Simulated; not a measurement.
An input:

```yaml
crystal:
  lattice:
    - [0.0, 2.2113431865, 2.2113431865]
    - [2.2113431865, 0.0, 2.2113431865]
    - [2.2113431865, 2.2113431865, 0.0]
  atoms:
    - { symbol: Fe, position: [0.0, 0.0, 0.0], spin: -1.348, spin_axis: [0, 0, 1] }
    - { symbol: Fe, position: [0.5, 0.5, 0.5], spin: -1.348, spin_axis: [0, 0, 1] }
hamiltonian:
  xc: lda
  pseudopotentials:
    kind: paw_fr
    paw:
      Fe: "pseudopotentials/Fe.paw"
basis:
  ecutwfc: 420
  fft_grid_basis: typed
kpoints:
  mp_grid: { grid: [12, 12, 12], shift: [0, 0, 0] }
magnetization:
  noncollinear: true
  spin_orbit: true
scf:
  occupations: { method: fermi_dirac, width: 0.05 }
```

Output

```
Warning: the record states the generating functional pbe (its physics header spells it `PBE`), which answers neither for hamiltonian.xc's functional nor for the lda family's — results may be inconsistent (PPs are generated against a specific XC)
Engine: dft, x86_64-unknown-linux-gnu
Pseudopotentials: kind: paw_fr
Pseudopotential: Fe, paw_fr, valence charge 16, recommended cutoff 420 eV (normal) 
Functional definition: SPW92
  exchange = slater_x
  correlation = pw_c
Crystal: 2 atoms, lattice volume = 21.627 Å³
Basis set: ecut = 420 eV, 411 PW (Γ)
Bands: 40, of which v1, the nominal top of the filled ones, is band 32 counted from 1 (31 counted from 0)
Symmetry: 16 space group operations + 16 with time reversal
Magnetic group: BNS 123.345 (UNI 1005), of the structure as read, at distance tolerance 2.8e-5 Å
k-points: 163 of 1728 (time reversal used)
Projection manifold: j_resolved (fully-relativistic pseudo-atomic orbitals)
Non-local potential: Fe, projectors of the file, l = 0: 3, l = 1: 4, l = 2: 6, l = 3: 2
PAW form: soft (Blöchl's): semilocal exchange-correlation on the pseudo side does not see the compensation charge
PAW frozen core: Fe, regenerated for the run's functional, and the local potential with it (the file was generated under x = pbe(κ = 0.804, μ = 0.2195149727645171), c = pbe(β = 0.06672455060314922))
PAW one-centre angular grid: Fe, 590 points (default); XC on 64 Gauss nodes
Initial density: superposition of atomic densities (chi_scale 0.1, normalization cell)
Starting moments: Σ|m| = 2.696 μB on 2 of 2 sites
Initial wavefunctions: pseudopotential atomic-orbital guess
Functional: x = slater, c = lda
iter 1 solved again at ethr=1.29e-3 eV; its pass at ethr=3.10e-3 eV (dr2=4.14e-1 eV) is discarded
SCF iter   1: F=—  HF=-8838.552888 eV  |F-HF|=—  |Δ(HF+E_count)|=         —  Δρ=6.92e-2  dr2=4.21e-1  dr2_m=7.57e-2  ethr=1.29e-3  |M|=2.31e0 ∫|m|=2.32e0 μB  |m|>n=0.0e0 m-floor=0.0e0 τ_xc=0.0e0  β_m=0.30  ⟨swp⟩=1.0  Hψ=38823  notcnv=0
spin=Noncollinear: Kerker preconditioning applied to the charge; magnetization (m_x, m_y, m_z) channels mix plain (no charge-response kernel on spin).
SCF iter   2: F=—  HF=-8838.470942 eV  |F-HF|=—  |Δ(HF+E_count)|=   8.19e-2  Δρ=3.77e-2  dr2=1.16e-1  dr2_m=3.46e-2  ethr=1.29e-3  |M|=2.33e0 ∫|m|=2.34e0 μB  |m|>n=0.0e0 m-floor=0.0e0 τ_xc=2.5e-20  β_m=0.30  ⟨swp⟩=2.8  Hψ=9740  notcnv=0
SCF iter   3: F=—  HF=-8838.418596 eV  |F-HF|=—  |Δ(HF+E_count)|=   5.23e-2  Δρ=1.88e-2  dr2=1.85e-2  dr2_m=1.76e-2  ethr=3.61e-4  |M|=2.35e0 ∫|m|=2.37e0 μB  |m|>n=0.0e0 m-floor=0.0e0 τ_xc=4.6e-20  β_m=0.30  ⟨swp⟩=2.4  Hψ=11419  notcnv=0  defer=36
SCF iter   4: F=—  HF=-8838.422800 eV  |F-HF|=—  |Δ(HF+E_count)|=   4.20e-3  Δρ=1.47e-2  dr2=2.84e-3  dr2_m=1.07e-2  ethr=5.78e-5  |M|=2.37e0 ∫|m|=2.39e0 μB  |m|>n=0.0e0 m-floor=0.0e0 τ_xc=6.1e-20  β_m=1.00  ⟨swp⟩=2.5  Hψ=13512  notcnv=0  defer=44
SCF iter   5: F=—  HF=-8838.428650 eV  |F-HF|=—  |Δ(HF+E_count)|=   5.85e-3  Δρ=4.60e-3  dr2=1.88e-3  dr2_m=1.05e-3  ethr=8.88e-6  |M|=2.38e0 ∫|m|=2.41e0 μB  |m|>n=0.0e0 m-floor=0.0e0 τ_xc=7.0e-20  β_m=1.00  ⟨swp⟩=2.2  Hψ=9979  notcnv=0  defer=44
SCF iter   6: F=—  HF=-8838.427322 eV  |F-HF|=—  |Δ(HF+E_count)|=   1.33e-3  Δρ=3.04e-3  dr2=5.76e-5  dr2_m=4.62e-4  ethr=5.86e-6  |M|=2.40e0 ∫|m|=2.44e0 μB  |m|>n=0.0e0 m-floor=0.0e0 τ_xc=7.8e-20  β_m=1.00  ⟨swp⟩=2.0  Hψ=9499  notcnv=0  defer=44
SCF iter   7: F=—  HF=-8838.429547 eV  |F-HF|=—  |Δ(HF+E_count)|=   2.23e-3  Δρ=3.07e-3  dr2=5.09e-5  dr2_m=4.70e-4  ethr=1.80e-7  |M|=2.42e0 ∫|m|=2.46e0 μB  |m|>n=0.0e0 m-floor=0.0e0 τ_xc=8.7e-20  β_m=1.00  ⟨swp⟩=2.0  Hψ=12543  notcnv=0  defer=44
SCF iter   8: F=—  HF=-8838.431261 eV  |F-HF|=—  |Δ(HF+E_count)|=   1.71e-3  Δρ=3.00e-3  dr2=2.45e-5  dr2_m=4.49e-4  ethr=1.59e-7  |M|=2.44e0 ∫|m|=2.48e0 μB  |m|>n=0.0e0 m-floor=0.0e0 τ_xc=9.6e-20  β_m=1.00  ⟨swp⟩=2.0  Hψ=11986  notcnv=0  defer=44
SCF iter   9: F=—  HF=-8838.432281 eV  |F-HF|=—  |Δ(HF+E_count)|=   1.02e-3  Δρ=2.98e-3  dr2=7.19e-6  dr2_m=4.40e-4  ethr=7.64e-8  |M|=2.47e0 ∫|m|=2.50e0 μB  |m|>n=0.0e0 m-floor=0.0e0 τ_xc=1.0e-19  β_m=1.00  ⟨swp⟩=2.0  Hψ=9056  notcnv=0  defer=44
SCF iter  10: F=—  HF=-8838.433065 eV  |F-HF|=—  |Δ(HF+E_count)|=   7.83e-4  Δρ=2.84e-3  dr2=5.68e-6  dr2_m=4.00e-4  ethr=2.25e-8  |M|=2.49e0 ∫|m|=2.53e0 μB  |m|>n=0.0e0 m-floor=0.0e0 τ_xc=1.1e-19  β_m=1.00  ⟨swp⟩=2.3  Hψ=11703  notcnv=0  defer=44
SCF iter  11: F=—  HF=-8838.433727 eV  |F-HF|=—  |Δ(HF+E_count)|=   6.63e-4  Δρ=2.80e-3  dr2=1.66e-7  dr2_m=3.90e-4  ethr=1.77e-8  |M|=2.51e0 ∫|m|=2.55e0 μB  |m|>n=0.0e0 m-floor=0.0e0 τ_xc=1.1e-19  β_m=1.00  ⟨swp⟩=2.1  Hψ=11552  notcnv=0  defer=44
SCF iter  12: F=—  HF=-8838.434275 eV  |F-HF|=—  |Δ(HF+E_count)|=   5.47e-4  Δρ=2.72e-3  dr2=2.66e-6  dr2_m=3.66e-4  ethr=3.13e-10  |M|=2.53e0 ∫|m|=2.57e0 μB  |m|>n=0.0e0 m-floor=0.0e0 τ_xc=1.2e-19  β_m=1.00  ⟨swp⟩=4.0  Hψ=19783  notcnv=0
SCF iter  13: F=—  HF=-8838.434754 eV  |F-HF|=—  |Δ(HF+E_count)|=   4.79e-4  Δρ=2.62e-3  dr2=8.74e-6  dr2_m=3.41e-4  ethr=5.19e-10  |M|=2.55e0 ∫|m|=2.59e0 μB  |m|>n=0.0e0 m-floor=0.0e0 τ_xc=1.2e-19  β_m=1.00  ⟨swp⟩=3.0  Hψ=14705  notcnv=0  defer=57
SCF iter  14: F=—  HF=-8838.435180 eV  |F-HF|=—  |Δ(HF+E_count)|=   4.26e-4  Δρ=2.53e-3  dr2=1.74e-5  dr2_m=3.17e-4  ethr=5.19e-10  |M|=2.57e0 ∫|m|=2.61e0 μB  |m|>n=0.0e0 m-floor=0.0e0 τ_xc=1.2e-19  β_m=1.00  ⟨swp⟩=3.0  Hψ=14384  notcnv=0  defer=57
SCF iter  15: F=—  HF=-8838.435563 eV  |F-HF|=—  |Δ(HF+E_count)|=   3.83e-4  Δρ=2.43e-3  dr2=3.00e-5  dr2_m=2.92e-4  ethr=5.19e-10  |M|=2.59e0 ∫|m|=2.63e0 μB  |m|>n=0.0e0 m-floor=0.0e0 τ_xc=1.2e-19  β_m=0.30  ⟨swp⟩=3.0  Hψ=14336  notcnv=0  defer=57
Mixer restart at iter 15: flushing history
spin-set hold released at iteration 15 (site moments' squared step at or under half its running peak, from the soft ceiling on): the magnetisation degrees of freedom join the quasi-Newton model from the next iteration; the mixer history was flushed
SCF iter  16: F=—  HF=-8838.436132 eV  |F-HF|=—  |Δ(HF+E_count)|=   5.69e-4  Δρ=3.51e-3  dr2=7.91e-6  dr2_m=6.11e-4  ethr=5.19e-10  |M|=2.60e0 ∫|m|=2.64e0 μB  |m|>n=0.0e0 m-floor=0.0e0 τ_xc=1.3e-19  β_m=0.65  ⟨swp⟩=3.2  Hψ=17237  notcnv=0  defer=57
SCF iter  17: F=—  HF=-8838.437056 eV  |F-HF|=—  |Δ(HF+E_count)|=   9.24e-4  Δρ=5.24e-3  dr2=5.24e-6  dr2_m=1.36e-3  ethr=5.19e-10  |M|=2.64e0 ∫|m|=2.68e0 μB  |m|>n=0.0e0 m-floor=0.0e0 τ_xc=1.3e-19  β_m=0.23  ⟨swp⟩=3.7  Hψ=17841  notcnv=0  defer=57
SCF iter  18: F=—  HF=-8838.437273 eV  |F-HF|=—  |Δ(HF+E_count)|=   2.17e-4  Δρ=4.14e-3  dr2=2.18e-5  dr2_m=8.49e-4  ethr=5.19e-10  |M|=2.65e0 ∫|m|=2.70e0 μB  |m|>n=0.0e0 m-floor=0.0e0 τ_xc=1.3e-19  β_m=0.17  ⟨swp⟩=3.5  Hψ=17384  notcnv=0  defer=57
SCF iter  19: F=—  HF=-8838.437488 eV  |F-HF|=—  |Δ(HF+E_count)|=   2.16e-4  Δρ=2.13e-3  dr2=1.09e-5  dr2_m=2.26e-4  ethr=5.19e-10  |M|=2.68e0 ∫|m|=2.73e0 μB  |m|>n=0.0e0 m-floor=0.0e0 τ_xc=1.4e-19  β_m=0.40  ⟨swp⟩=3.2  Hψ=17303  notcnv=0  defer=57
SCF iter  20: F=—  HF=-8838.438486 eV  |F-HF|=—  |Δ(HF+E_count)|=   9.98e-4  Δρ=1.27e-4  dr2=1.40e-6  dr2_m=5.62e-7  ethr=5.19e-10  |M|=2.79e0 ∫|m|=2.83e0 μB  |m|>n=0.0e0 m-floor=0.0e0 τ_xc=1.5e-19  β_m=0.84  ⟨swp⟩=4.1  Hψ=19694  notcnv=0  defer=57
SCF iter  21: F=—  HF=-8838.438625 eV  |F-HF|=—  |Δ(HF+E_count)|=   1.38e-4  Δρ=3.01e-4  dr2=1.84e-7  dr2_m=4.48e-6  ethr=5.19e-10  |M|=2.83e0 ∫|m|=2.88e0 μB  |m|>n=0.0e0 m-floor=0.0e0 τ_xc=1.6e-19  β_m=0.92  ⟨swp⟩=3.6  Hψ=18414  notcnv=0  defer=57
SCF iter  22: F=-8838.438627 eV  HF=-8838.438627 eV  |F-HF|=3.83e-9  |Δ(HF+E_count)|=   2.55e-6  Δρ=1.35e-5  dr2=1.30e-8  dr2_m=9.00e-9  ethr=3.13e-10  |M|=2.83e0 ∫|m|=2.87e0 μB  |m|>n=0.0e0 m-floor=0.0e0 τ_xc=1.5e-19  ⟨swp⟩=3.3  Hψ=17795  notcnv=0
SCF 1 converged in 22 iterations: F = -8838.438627 eV  dr2 = 1.30e-8
SCF converged after 22 iterations
Magnetization: |M| = 2.8266 μB,  M = (-0.0000, +0.0000, -2.8266) μB
Absolute magnetization: 2.8717 μB (∫|m|, with the PAW one-centre terms)
  site 0: m = (-0.0000, -0.0000, -1.3679) μB, |m| = 1.3679 μB  (R = 0.91 Å)
  site 1: m = (-0.0000, -0.0000, -1.3679) μB, |m| = 1.3679 μB  (R = 0.91 Å)
Free energy (F): -8838.438627 eV
Harris-Foulkes:  -8838.438627 eV  (|F-HF|=3.83e-9)
Internal energy: -8838.411382 eV  (E = F + TS)
E sigma→0 (E₀):  -8838.425004 eV
Entropy (-TS):   -0.027245 eV (-13.623 meV/atom)
Fermi energy:    19.509739 eV
--- Per-component energies (eV) ---
  E_band       = -394.953012
  E_kinetic    = 715.557326
  E_local      = -4192.217209  (includes V_loc(G=0)·N_el)
  E_nonlocal   = 445.432713
  E_hartree    = 1772.554678
  E_xc         = -236.591534
  E_vxc        = -306.241955  (∫ρ·V_xc dr)
  E_paw        = -2614.180226  (= ΣΔE_a)
  E_vpaw       = -602.602947  (= ΣTr[D̂ρ^β])
  E_aug_tail   = 0.001295  (compensation charges beyond the density's cutoff)
  E_ewald      = -4729.775092
  E_core_change = 0.806667  (= ΣΔE_core)
  E_smearing   = -0.027245  (= −TS)
  E_closure    = 0.000000  (closes the sum)
  Σ components = -8838.438627   (vs F -8838.438627, Δ=0.00e0)
```

Run time: the run behind this (2 atoms in its input) took 45 s on 2 threads of AMD EPYC 7R43 (Zen 3). The host was shared with other jobs. The program was a development build.
